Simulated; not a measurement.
**What strain does to CsH (rocksalt)**

CsH built on the rocksalt prototype, relaxed with r2SCAN. It is cubic, Fm-3m (No. 225); conventional cell a = 6.379 Å, 32.44 Å³ an atom. Cs is surrounded by 6 H at 3.19 Å; H is surrounded by 6 Cs at 3.19 Å.

The axes x, y and z are those of this cell:
```
Cs H
1.0
     0.00000    3.18927    3.18927
     3.18927    0.00000    3.18927
     3.18927    3.18927    0.00000
Cs H
1 1
Cartesian
  0.0000 0.0000 0.0000
  3.1893 3.1893 3.1893
```

Unstrained: PBE gives a direct gap of 2.332 eV at L. With r2SCAN the gap is 2.682 eV and direct, at L. HSE06 gives a direct gap of 3.261 eV at L. Meshes: PBE 8×8×8, r2SCAN 8×8×8, HSE06 6×6×6. Strains are changes of length per length. After each strain the atoms were relaxed again with r2SCAN within the symmetry that the strain leaves, so tilts or polar shifts that break it weren't tested; points keep the names that they have in the unstrained zone. The values are computed, spin-unpolarised, and not measurements.

Changes of the least gap in eV (an overlap counts as a negative gap):
```tsv
strain	volume change (%)	space group	PBE	r2SCAN	HSE06	energy rise, r2SCAN (meV/atom)
epitaxial +5.8 % in the plane normal to [111], free normal strain -5.71 %	+5.5	R-3m	-0.035	-0.011	-0.049	10.2
uniaxial +5.85 % along [111]	+5.8	R-3m	-0.008	+0.017	-0.014	5.5
uniaxial -2.46 % along x	-2.5	I4/mmm	-0.032	-0.032	-0.029	1.7
```

Epitaxial +5.8 % in the plane normal to [111], free normal strain -5.71 %. HSE06: the gap goes from 3.261 to 3.212 eV (-0.049 eV); it turns from direct (L) to indirect (L → L [(0, 0, -1/2)]). Stress change with r2SCAN, compression positive: xx -0.54, yy -0.54, zz -0.54, xy +0.27, xz +0.27, yz +0.27 GPa.

Uniaxial +5.85 % along [111], other directions held. HSE06: the gap goes from 3.261 to 3.247 eV (-0.014 eV); it turns from direct (L) to indirect (L → L [(1/2, 1/2, 1/2)]). Stress change with r2SCAN, compression positive: xx -0.51, yy -0.51, zz -0.51, xy -0.21, xz -0.21, yz -0.21 GPa.

Uniaxial -2.46 % along x, other directions held. HSE06: the gap goes from 3.261 to 3.232 eV (-0.029 eV). Stress change with r2SCAN, compression positive: xx +0.70, yy +0.05, zz +0.05 GPa.

The runs are scalar-relativistic, without spin-orbit coupling.

The meshes of the hybrids are coarse, so their gaps aren't converged to the digits shown.

Wall time of the runs with 2 atoms in the input: PBE single point (4 runs), 0.85 to 1.5 s each; r2SCAN single point (4 runs), 2.3 to 4.5 s each; HSE06 single point (4 runs), 38 to 97 s each. They ran on 2 to 4 threads of Arm Neoverse N1 (where recorded). Launch command of the longest: `dft run input.yaml --threads 2 --pin off --max-ram 2211MiB --backend cpu --events-out ev --progress --plain --runs-dir out`. This isn't a like-for-like benchmark. Some hosts were shared with other jobs. The program was a development build.
